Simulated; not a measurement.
A plane-wave run on KMnAs

Input file of the program:

```yaml
crystal:
  lattice:
    - [4.495359, 0.0, 0.0]
    - [0.0, 4.495359, 0.0]
    - [0.0, 0.0, 8.039578]
  atoms:
    - { symbol: As, position: [0.0, 0.5, 0.178] }
    - { symbol: As, position: [0.5, 0.0, 0.822] }
    - { symbol: K, position: [0.0, 0.5, 0.646] }
    - { symbol: K, position: [0.5, 0.0, 0.354] }
    - { symbol: Mn, position: [0.0, 0.0, 0.0] }
    - { symbol: Mn, position: [0.5, 0.5, 0.0] }
  symmetry: { tolerance: 0.0003 }
kpoints:
  mp_grid: { grid: [8, 8, 4], shift: [0, 0, 0] }
  band_path:
    path:
      - [0.0, 0.0, 0.0]
      - [0.0, 0.5, 0.0]
      - [0.5, 0.5, 0.0]
      - [0.0, 0.0, 0.0]
      - [0.0, 0.0, 0.5]
      - [0.0, 0.5, 0.5]
      - [0.5, 0.5, 0.5]
      - [0.0, 0.0, 0.5]
      - [0.0, 0.5, 0.0]
      - [0.0, 0.5, 0.5]
      - [0.5, 0.5, 0.0]
    npoints: 7
magnetization:
  spin_polarized: false
scf:
  occupations: { method: fermi_dirac }
  lower_state_search: "off"
  max_iter: 200
hamiltonian:
  pseudopotentials: { kind: paw }
  xc: pbe
basis:
  ecutwfc: 420
  fft_grid_basis: typed
output:
  forces: true
  stress: true
  eigenvalues: true
  bader: true
  populations: true
  elf: true
  write_potential: true
  volumetric_format: npy
  dos:
    e_range: [-12, 8]
    de: 0.05
    projected: { site_lists: { As: [As], K: [K], Mn: [Mn] } }
  write_density: true
checkpoint:
  read: saved_state
```

Run as

```sh
dft run input.yaml --threads 1 --pin off --max-ram 2560MiB --backend cpu --events-out ev --progress --plain --runs-dir out
```

The run starts from an earlier solution of this cell. 

Parts of the output:

```
SCF iter   1: F=—  Δρ=1.22e-3  dr2=2.16e-3
SCF iter   2: F=—  Δρ=2.10e-3  dr2=2.49e-3
SCF iter   3: F=—  Δρ=4.25e-4  dr2=1.45e-4
SCF iter   4: F=—  Δρ=6.75e-5  dr2=5.17e-6
SCF iter   5: F=—  Δρ=2.28e-5  dr2=9.40e-7
SCF iter   6: F=—  Δρ=1.86e-5  dr2=6.79e-7
SCF iter   7: F=-20584.4662 eV  Δρ=3.05e-6  dr2=1.36e-8
Free energy (F): -20584.4662 eV
Harris-Foulkes:  -20584.4662 eV  (|F-HF|=4.97e-9)
Internal energy: -20584.0931 eV  (E = F + TS)
E sigma→0 (E₀):  -20584.2796 eV
Entropy (-TS):   -0.3731 eV (-62.186 meV/atom)
Fermi energy:    7.2774 eV
--- Per-component energies (eV) ---
  E_band       = -1403.7944
  E_kinetic    = 1315.5894
  E_local      = -12662.2087  (includes V_loc(G=0)·N_el)
  E_nonlocal   = -825.2979
  E_hartree    = 5870.2156
  E_xc         = -648.8419
  E_vxc        = -769.6433  (∫ρ·V_xc dr)
  E_paw        = -7839.9314  (= ΣΔE_a)
  E_vpaw       = -202.6549  (= ΣTr[D̂ρ^β])
  E_aug_tail   =  0.0000  (compensation charges beyond the density's cutoff)
  E_ewald      = -5793.6180
  E_smearing   = -0.3731  (= −TS)
--- Forces (eV/Å), atoms counted from 1 ---
  atom   1  As     0.0000     0.0000    -1.8891
  atom   2  As     0.0000     0.0000     1.8891
  atom   3  K      0.0000     0.0000     0.4027
  atom   4  K      0.0000     0.0000    -0.4027
  atom   5  Mn     0.0000     0.0000     0.0000
  atom   6  Mn     0.0000     0.0000     0.0000
--- Stress (GPa, compression-positive) ---
      -11.4067       0.0000       0.0000
        0.0000     -11.4067       0.0000
        0.0000       0.0000      -7.8385
  P = ⅓ Tr σ = -10.2173 GPa (-102.173 kbar)
--- Löwdin populations: 6 sites ---
  site symbol       q [e]
     0     As     15.8327
     1     As     15.8327
     2      K      8.3511
     3      K      8.3511
     4     Mn     14.5511
     5     Mn     14.5511
  spilling = 0.0068 (of n_electrons = 78.0000)
```

Total energies depend on the potentials used, so only differences within one code and one set of settings carry meaning.

Origin: a known structure type with other elements, at an estimated volume, so it need not be a known compound. Caveats: no spin polarisation, so a magnetic state may lie lower; atoms or cell far from equilibrium.

Cost: 71 s on 1 thread of Arm Neoverse V2 (shared host), peak memory 0.63 GiB (start from a saved density).
